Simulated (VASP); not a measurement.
Write the native input for VASP 6.6.1 that does the following.

| Item | Value |
| --- | --- |
| Task | work function |
| Functional | r2SCAN |
| Potentials or basis | VASP PAW PBE potentials, release 64 (Na_pv, Cl) |
| Cutoff | 520 eV |
| k mesh | 7 × 7 × 1 |
| Occupations | gaussian, width 0.03 eV |
| Spin | no spin polarisation |
| Dipole correction | yes |
| Further INCAR settings | ALGO = Normal; EDIFF = 1e-06 |

The structure of NaCl lies in POSCAR:

```
NaCl                                    
1.0
    3.9557957800      0.0000000000      0.0000000000
    0.0000000000      3.9557957800      0.0000000000
    0.0000000000      0.0000000000     22.3915100000
  Na              Cl            
     4     4
Direct
     0.0000000000000000    0.0000000000000000    0.3147877366012724
     0.5000000000000000    0.5000000000000000    0.4361020701681326
     0.0000000000000000    0.0000000000000000    0.5638979298318672
     0.5000000000000000    0.5000000000000000    0.6852122633987277
     0.5000000000000000    0.5000000000000000    0.3102622389606324
     0.0000000000000000    0.0000000000000000    0.4380613746190488
     0.5000000000000000    0.5000000000000000    0.5619386253809511
     1.0000000000000000    1.0000000000000000    0.6897377610393677
```

The cell was built by a generator and needn't be a form met in nature.

One way to write it, as run:

INCAR

```
SYSTEM = NaCl
  ALGO = Normal
  DIPOL = 0.5 0.5 0.500
  EDIFF = 1E-6
  ENCUT = 520
  IDIPOL = 3
  ISIF = 2
  ISMEAR = 0
  KPAR = 2
  LASPH = .True.
  LCHARG = .True.
  LDIPOL = .True.
  LMIXTAU = .True.
  LREAL = .False.
  LVACPOTAV = .True.
  LVHAR = .True.
  LWAVE = .False.
  METAGGA = R2SCAN
  NELM = 100
  PREC = Accurate
  SIGMA = 0.03
```

KPOINTS

```
k-points
0
Gamma
  7 7 1
  0 0 0
```

Potentials or basis: VASP PAW PBE potentials, release 64 (Na_pv, Cl).

Command:

```console
$ cat potpaw_PBE.64/Na_pv/POTCAR potpaw_PBE.64/Cl/POTCAR > POTCAR
$ mpirun -np 2 vasp_std > vasp.out
```

It gave:

```yaml
Largest_force: 0.013 eV/Å
Band_gap_on_the_k_mesh: 5.95 eV, direct
Ionisation_potential_of_the_upper_face: 7.04 eV
```

Caveat: the PAW data sets were made with another functional, which shifts forces and pressure a little.

Wall time 8.7 min on 2 MPI ranks on Intel(R) Xeon(R) 6975P-C (Granite Rapids), with other jobs on the host, peak memory 0.44 GiB a rank.
